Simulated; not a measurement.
# Al started on a Ti site next to an O vacancy in rutile TiO2, 71 atoms, charge +1

All numbers come from an electronic-structure code (PAW, plane waves, no spin–orbit coupling) at the single k point (¼, ¼, ¼) without its symmetry partners. The atoms were relaxed with PBEsol in a fixed cell; other functionals are single points on those atoms unless said otherwise. The valence top and gap of the host come from its small cell on a dense mesh, with the band extrema sought between the mesh points, lined up by the mean potential, PBEsol gap 1.87 eV, HSE06 gap 3.40 eV, r²SCAN gap 2.24 eV. The charge correction uses an assumed dielectric constant of 100.

Relaxed structure:

```yaml
crystal:
  lattice:
    - [9.18283, 0.00000, 0.00000]
    - [0.00000, 9.18283, 0.00000]
    - [0.00000, 0.00000, 8.81661]
  atoms:
    - { symbol: Ti, position: [0.00878, 0.99311, 0.99622] }
    - { symbol: Ti, position: [0.01325, 0.98667, 0.33693] }
    - { symbol: Ti, position: [0.98610, 0.01274, 0.66217] }
    - { symbol: Ti, position: [0.00280, 0.50016, 0.00480] }
    - { symbol: Ti, position: [0.99980, 0.50059, 0.33703] }
    - { symbol: Ti, position: [0.00031, 0.49849, 0.67137] }
    - { symbol: Ti, position: [0.50145, 0.99920, 0.00478] }
    - { symbol: Ti, position: [0.49860, 0.99943, 0.33728] }
    - { symbol: Ti, position: [0.50212, 0.99993, 0.67071] }
    - { symbol: Ti, position: [0.48107, 0.51925, 0.97875] }
    - { symbol: Ti, position: [0.50915, 0.49076, 0.65869] }
    - { symbol: Ti, position: [0.25643, 0.25445, 0.17779] }
    - { symbol: Ti, position: [0.25105, 0.25051, 0.50784] }
    - { symbol: Ti, position: [0.25073, 0.24639, 0.84174] }
    - { symbol: Ti, position: [0.25827, 0.74208, 0.16757] }
    - { symbol: Ti, position: [0.25191, 0.74671, 0.50311] }
    - { symbol: Ti, position: [0.24238, 0.75953, 0.83140] }
    - { symbol: Ti, position: [0.77398, 0.22613, 0.16516] }
    - { symbol: Ti, position: [0.74286, 0.25616, 0.49445] }
    - { symbol: Ti, position: [0.74735, 0.25442, 0.83385] }
    - { symbol: Ti, position: [0.74624, 0.74459, 0.17743] }
    - { symbol: Ti, position: [0.74914, 0.74738, 0.50766] }
    - { symbol: Ti, position: [0.75366, 0.75024, 0.84261] }
    - { symbol: Al, position: [0.48240, 0.51784, 0.34908] }
    - { symbol: O, position: [0.15391, 0.14984, 0.99915] }
    - { symbol: O, position: [0.15607, 0.15104, 0.33277] }
    - { symbol: O, position: [0.15104, 0.15357, 0.66646] }
    - { symbol: O, position: [0.15637, 0.64932, 0.99986] }
    - { symbol: O, position: [0.15522, 0.65000, 0.33277] }
    - { symbol: O, position: [0.14979, 0.65413, 0.66772] }
    - { symbol: O, position: [0.64922, 0.15832, 0.00413] }
    - { symbol: O, position: [0.65015, 0.15697, 0.32718] }
    - { symbol: O, position: [0.64972, 0.15702, 0.66528] }
    - { symbol: O, position: [0.65053, 0.64738, 0.00104] }
    - { symbol: O, position: [0.64691, 0.64477, 0.33045] }
    - { symbol: O, position: [0.65429, 0.64819, 0.66615] }
    - { symbol: O, position: [0.35263, 0.34963, 0.00106] }
    - { symbol: O, position: [0.35553, 0.35317, 0.33036] }
    - { symbol: O, position: [0.35176, 0.34527, 0.66623] }
    - { symbol: O, position: [0.35096, 0.84316, 0.99993] }
    - { symbol: O, position: [0.34974, 0.84450, 0.33295] }
    - { symbol: O, position: [0.34545, 0.85058, 0.66738] }
    - { symbol: O, position: [0.84212, 0.35009, 0.00391] }
    - { symbol: O, position: [0.84211, 0.35036, 0.32693] }
    - { symbol: O, position: [0.84310, 0.35005, 0.66538] }
    - { symbol: O, position: [0.84979, 0.84603, 0.99955] }
    - { symbol: O, position: [0.84898, 0.84396, 0.33309] }
    - { symbol: O, position: [0.84627, 0.84885, 0.66628] }
    - { symbol: O, position: [0.09743, 0.39938, 0.16538] }
    - { symbol: O, position: [0.09779, 0.40083, 0.49840] }
    - { symbol: O, position: [0.09773, 0.40050, 0.83228] }
    - { symbol: O, position: [0.10219, 0.89790, 0.16515] }
    - { symbol: O, position: [0.09666, 0.90317, 0.50458] }
    - { symbol: O, position: [0.09586, 0.90375, 0.82971] }
    - { symbol: O, position: [0.59359, 0.40636, 0.48696] }
    - { symbol: O, position: [0.59348, 0.40650, 0.83849] }
    - { symbol: O, position: [0.60039, 0.90251, 0.16542] }
    - { symbol: O, position: [0.59885, 0.90215, 0.49874] }
    - { symbol: O, position: [0.59932, 0.90214, 0.83230] }
    - { symbol: O, position: [0.40143, 0.09504, 0.16537] }
    - { symbol: O, position: [0.40283, 0.09710, 0.49817] }
    - { symbol: O, position: [0.40293, 0.09712, 0.83322] }
    - { symbol: O, position: [0.41207, 0.58782, 0.17044] }
    - { symbol: O, position: [0.39856, 0.60141, 0.51003] }
    - { symbol: O, position: [0.39816, 0.60166, 0.82146] }
    - { symbol: O, position: [0.90960, 0.09025, 0.16710] }
    - { symbol: O, position: [0.90094, 0.09929, 0.49408] }
    - { symbol: O, position: [0.89979, 0.09978, 0.83617] }
    - { symbol: O, position: [0.90480, 0.59821, 0.16531] }
    - { symbol: O, position: [0.90260, 0.59683, 0.49829] }
    - { symbol: O, position: [0.90281, 0.59700, 0.83299] }
```

Chemical potentials μ are those of reference phases of the elements at zero temperature by the same functional (the usual solids, diamond for C, grey Sn, and the molecules H2, N2, O2, F2, Cl2, Br2 and S8).

```tsv
functional	E(defect) − E(host) − Σ nμ + q·E_VBM (eV)	monopole (eV)	alignment (eV)	formation energy at E_F = VBM (eV)	moment (μB)	wall time, shared host
PBEsol	3.05	0.02	-0.25	2.82	0 (no spin)	6.2 s on NVIDIA GB200 (relaxation)
HSE06	2.19	0.02	-0.26	1.95	0 (no spin)	15 s on NVIDIA GB200
r²SCAN	3.05	0.02	-0.25	2.82	0 (no spin)	3.5 s on NVIDIA GB200
```

HSE06 one-electron levels near the gap (the ten most localised at most), from the host's valence top, not corrected for the charge's images:

```csv
level (eV),spin,filling,atoms sharing it,element of the atom with most weight
-0.24,both,2.00,48.2,spread
3.60,both,0.00,25.1,spread
3.65,both,0.00,27.0,spread
```

r²SCAN one-electron levels near the gap (the ten most localised at most), from the host's valence top, not corrected for the charge's images:

```csv
level (eV),spin,filling,atoms sharing it,element of the atom with most weight
-0.23,both,2.00,48.8,spread
2.43,both,0.00,24.1,spread
2.47,both,0.00,25.9,spread
2.52,both,0.00,14.9,Ti
```

All elements are taken at their own reference at once; growth conditions shift these energies, within the limits that competing phases set.

One k point and a cell of this size can leave errors of several tenths of an eV in such numbers.
